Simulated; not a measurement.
The cell is CsBr (zincblende); cell and atoms were relaxed with r2SCAN. Space group F-43m (No. 216), cubic; a = 8.184 Å in the conventional setting, 68.51 Å³ an atom. Cs is surrounded by 4 Br at 3.54 Å; Br is surrounded by 4 Cs at 3.54 Å.

5 runs of a PAW code on this cell differ in the functional (and in the settings that go with it). Levels are in eV from each run's valence top; v1 is the last filled band, c1 the first empty one.

Run A, mean stress 0.0 GPa (compression positive):
```tsv
point	v2	v1	c1	c2
Γ	-0.18	-0.18	4.56	7.79
X	0.00	0.00	6.08	6.50
U	-0.05	-0.03	6.09	6.63
L	-0.10	-0.10	6.33	6.75
```

Run B, mean stress -0.9 GPa (compression positive):
```tsv
point	v2	v1	c1	c2
Γ	-0.19	-0.19	3.75	6.99
X	0.00	0.00	5.41	5.81
U	-0.05	-0.03	5.42	5.93
L	-0.11	-0.11	5.59	5.97
```

Run C, mean stress -0.1 GPa (compression positive):
```tsv
point	v2	v1	c1	c2
Γ	-0.19	-0.19	5.16	8.49
X	0.00	0.00	6.70	7.15
U	-0.05	-0.03	6.72	7.27
L	-0.11	-0.11	6.96	7.36
```

Run D, mean stress +0.9 GPa (compression positive):
```tsv
point	v2	v1	c1	c2
Γ	-0.23	-0.23	10.63	14.95
X	0.00	0.00	12.22	12.88
U	-0.05	-0.04	12.27	12.98
L	-0.13	-0.13	12.53	12.98
```

Run E, mean stress -0.1 GPa (compression positive):
```tsv
point	v2	v1	c1	c2
Γ	-0.20	-0.20	5.76	9.13
X	0.00	0.00	7.36	7.82
U	-0.05	-0.03	7.38	7.94
L	-0.11	-0.11	7.60	7.99
```

Task: Match the runs to LDA, r2SCAN, r2SCANh, PBE0, Hartree-Fock.

Result: A is r2SCAN, B is LDA, C is r2SCANh, D is Hartree-Fock, E is PBE0. In order of the gap: LDA 3.75, r2SCAN 4.56, r2SCANh 5.16, PBE0 5.76, Hartree-Fock 10.63 eV.

These are computed values for a spin-unpolarised cell that may be hypothetical; none is a measurement.

Spin-orbit coupling is left out.

The stress of a hybrid is loosely converged in these runs.

The meshes of the hybrids are coarse, so their gaps aren't converged to the digits shown.

Timing: 8 timed runs behind this (inputs of 2 atoms) took 2 to 87 s of wall time each (median 8.4 s), on 2 threads of Arm Neoverse V1. Among them: LDA single point, 2 s; PBE band structure, 3.5 s; r2SCAN single point, 5.2 s; r2SCAN relaxation, 10 s; PBE0 single point, 60 s; r2SCANh single point, 87 s. Launch command: `dft run input.yaml --threads 2 --pin off --max-ram 2211MiB --backend cpu --events-out ev --progress --plain --runs-dir out`. The times give a sense of scale, and aren't a controlled comparison. The hosts were shared, and the program was a development build.
